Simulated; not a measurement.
Theory: DFT PBE, scalar-relativistic, plane waves, PAW. All cells share a 420 eV cutoff and Γ-centred k meshes spaced at most about 0.3 Å⁻¹ (about 0.25 or finer for metals, 2π included). No spin polarisation.

Each guess is relaxed in cell and atoms at zero pressure, on a coarse mesh first where it starts far from rest and then on a converged one. The steps can't lower the symmetry of the start, but it can rise. Energies are static (0 K, no zero-point motion).

Two unrelaxed guesses for Zn3SO2:

A.

```cif
data_structure
_symmetry_space_group_name_H-M 'P6_3mc'
_symmetry_Int_Tables_number 186
_cell_length_a 3.4305
_cell_length_b 3.4305
_cell_length_c 16.8195
_cell_angle_alpha 90.000
_cell_angle_beta 90.000
_cell_angle_gamma 120.000
_cell_volume 171.42
loop_
_atom_site_label
_atom_site_type_symbol
_atom_site_symmetry_multiplicity
_atom_site_Wyckoff_symbol
_atom_site_fract_x
_atom_site_fract_y
_atom_site_fract_z
_atom_site_occupancy
Zn1 Zn 2 a 0.00000 0.00000 0.00000 1
Zn2 Zn 2 b 0.33333 0.66667 0.16667 1
Zn3 Zn 2 b 0.66667 0.33333 0.33333 1
S1 S 2 a 0.00000 0.00000 0.12500 1
O1 O 2 b 0.33333 0.66667 0.29167 1
O2 O 2 b 0.66667 0.33333 0.45833 1
```

B.

```cif
data_structure
_symmetry_space_group_name_H-M 'P-3m1'
_symmetry_Int_Tables_number 164
_cell_length_a 3.4314
_cell_length_b 3.4314
_cell_length_c 8.4053
_cell_angle_alpha 90.000
_cell_angle_beta 90.000
_cell_angle_gamma 120.000
_cell_volume 85.71
loop_
_atom_site_label
_atom_site_type_symbol
_atom_site_symmetry_multiplicity
_atom_site_Wyckoff_symbol
_atom_site_fract_x
_atom_site_fract_y
_atom_site_fract_z
_atom_site_occupancy
Zn1 Zn 2 d 0.33333 0.66667 0.16667 1
Zn2 Zn 1 b 0.00000 0.00000 0.50000 1
S1 S 1 a 0.00000 0.00000 0.00000 1
O1 O 2 d 0.66667 0.33333 0.33333 1
```

Question: Which guess leads to the lower structure, and by how much?

Answer: A ends lower, by 214 meV/atom. A: P6_3mc at 14.3 Å³/atom → P6_3mc at 14.7 Å³/atom; B: P-3m1 at 14.3 Å³/atom → P-3m1 at 12.2 Å³/atom. Counting O or S atoms around Zn (for each partner element, those within 1.25 times its shortest distance or 1.15 times the sum of covalent radii, where it is the nearest in units of that sum or under 1.3; the shortest distance is added where it exceeds 1.18 times the sum of covalent radii; a slash parts the counts of unlike sites), the end of A has Zn 4 and the end of B has Zn 6/6 from 2.2 Å. End of A. Conventional cell: a = 3.459 Å, c = 17.033 Å. Zn on its first site is surrounded by 3 O at 2.08 Å and 1 S at 2.34 Å; S is surrounded by 4 Zn at 2.26–2.34 Å; O on its first site has 4 Zn at 1.98–2.08 Å; 3 more sites not described. End of B. Conventional cell: a = 3.262 Å, c = 7.933 Å. Around Zn on a site of symmetry 3m lie 3 O at 2.24 Å and 3 S at 2.45 Å; around S lie 6 Zn at 2.45 Å; O is surrounded by 6 Zn at 2.23–2.24 Å; 1 more site not described.

Ends held by symmetry can be saddle points. Neither end is the lowest form computed: that has S and O ordered on zinc blende sites, space group P3m1 (No. 156) and lies 0 meV/atom below the better end. Some candidate types were left out of the draw beforehand, so a known form may be missing.
